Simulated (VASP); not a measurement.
## Te2Pt: single point with PBEsol+U

Te2Pt:

```
Pt Te
1.0
     0.00000    3.34947    3.34947
     3.34947    0.00000    3.34947
     3.34947    3.34947    0.00000
Pt Te
1 2
Direct
  0.00000 0.00000 0.00000
  0.25000 0.25000 0.25000
  0.75000 0.75000 0.75000
```

Measurements of this composition are mostly on another form, of space group No. 164.

- Program: VASP 6.6.1
- Task: single point
- Functional: PBEsol
- Potentials or basis: VASP PAW PBE potentials, release 64 (Pt, Te)
- Cutoff: 520 eV
- k mesh: 5 × 5 × 5
- Occupations: gaussian, width 0.05 eV
- Spin: non-collinear spin, random start
- Starting moments: [[0.0, -0.01, 0.017], [0.0, -0.0, 0.0], [-0.0, -0.0, 0.0]] μB
- Hubbard terms: Pt d U = 5 eV
- Further INCAR settings: ALGO = Normal; EDIFF = 1e-07; NBANDS = 35

```
Pressure                                              : -3.0 GPa
Band gap on the k mesh                                : none (metal or under the smearing width)
Net moment                                            : 0.44 μB per cell
Valence electrons inside the program's atomic spheres : Pt 9.58; Te 3.24
```

Levels at points of the mesh, in eV from the Fermi level:
| k point | band 20 | band 21 | band 22 | band 23 | band 24 | band 25 |
| --- | --- | --- | --- | --- | --- | --- |
| (0.00, 0.00, 0.00) | -0.48 | -0.46 | -0.46 | -0.46 | -0.20 | -0.20 |

Moments on the atoms (μB; x, y, z):
```
Pt   0.00 -0.09  0.15
Te   0.00 -0.04  0.07
Te   0.00 -0.04  0.07
```

It took 9.8 min on 1 thread of Intel(R) Xeon(R) Platinum 8488C (Sapphire Rapids) (shared host), peak memory 0.54 GiB.

Caveat: the PAW data sets were made with another functional, which shifts forces and pressure a little; the U is typed as a test and isn't derived for this compound. The state reached can hang on the start; a lower one may exist.
